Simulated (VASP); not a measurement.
Crystal: MgTe.

```
Mg Te
1.0
     0.00000    2.97540    2.97540
     2.97540    0.00000    2.97540
     2.97540    2.97540    0.00000
Mg Te
1 1
Direct
  0.00000 0.00000 0.00000
  0.50000 0.50000 0.50000
```

The cell was built by a generator and needn't be a form met in nature.

Base run:

```yaml
Program: VASP 6.6.1
Functional: PBE
Potentials_or_basis: VASP PAW PBE potentials, release 64 (Mg, Te)
Cutoff: 520 eV
k_mesh: 6 × 6 × 6
Occupations: gaussian, width 0.01 eV
Spin: no spin polarisation
```

Its results: band gap on the k mesh 0.43 eV, indirect (least direct gap 2.17 eV); pressure 0.6 GPa.

Q: The run is repeated on the same cell with these changes: functional from PBE to HSE06; further incar settings from ALGO = Normal; EDIFF = 1e-06; NBANDS = 11 to ALGO = Normal; EDIFF = 1e-07; NBANDS = 11. What comes out?

A: Band gap on the k mesh 1.04 eV, indirect (least direct gap 2.87 eV); pressure -0.8 GPa.

Caveats: spin-orbit coupling is left out, which moves the levels of the heavy elements; the PAW data sets were made with another functional, which shifts forces and pressure a little (some runs).

A k mesh can miss the band edges.

Wall-clock times with 2 atoms in the input: PBE single point, 7.3 s; HSE06 single point, 7.7 min. They ran on one MPI rank of Intel Xeon 6975P-C (Granite Rapids). Launch command: `mpirun -np 1 vasp_std > vasp.out`. Each time covers all that its run computed. The hosts were shared with other jobs.
